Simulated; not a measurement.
Could KNaF$_{2}$ exist in this structure?

Plane-wave DFT with scalar-relativistic PAW potentials. The crystal relaxes under PBE to R-3m with a = 3.568 Å, c = 17.711 Å, 16.27 Å³/atom. No spin polarisation. The structure is a made-up candidate, not known to be the stable one.

```
CELL_PARAMETERS angstrom
1.78388 1.02993 5.90380
-1.78388 1.02993 5.90380
0.00000 -2.05985 5.90380
ATOMIC_POSITIONS crystal
K 0.50000 0.50000 0.50000
Na 0.00000 0.00000 0.00000
F 0.74001 0.74001 0.74001
F 0.25999 0.25999 0.25999
```

**Question.** Test it against the elements, against displacements at the zone centre and against strain.

**Answer.**
- Energy over the elements: -2.676 eV/atom (PBE, standard states in the same functional, gases uncorrected)
- Optical modes at Γ: all 9 real, 122 to 273 cm⁻¹ (PBE, without the LO-TO term)
- Least eigenvalue of the elastic tensor: 17 GPa (PBE)

It passes all three tests. So it is a local minimum against everything tried and bound against the elements. Modes at other wave vectors, other structures and decomposition into other compounds weren't tested here.

Run times: 6 timed runs behind this took 2.2 s to 6.3 min of wall time each (median 20 s), on one thread (processor not recorded). Among them: PBE cell relaxation (4 atoms), 36 s; PBE elastic-constant run (4 atoms), 3 min; PBE phonon run, 6.3 min. Each time covers all that its run computed. The program was a development build.
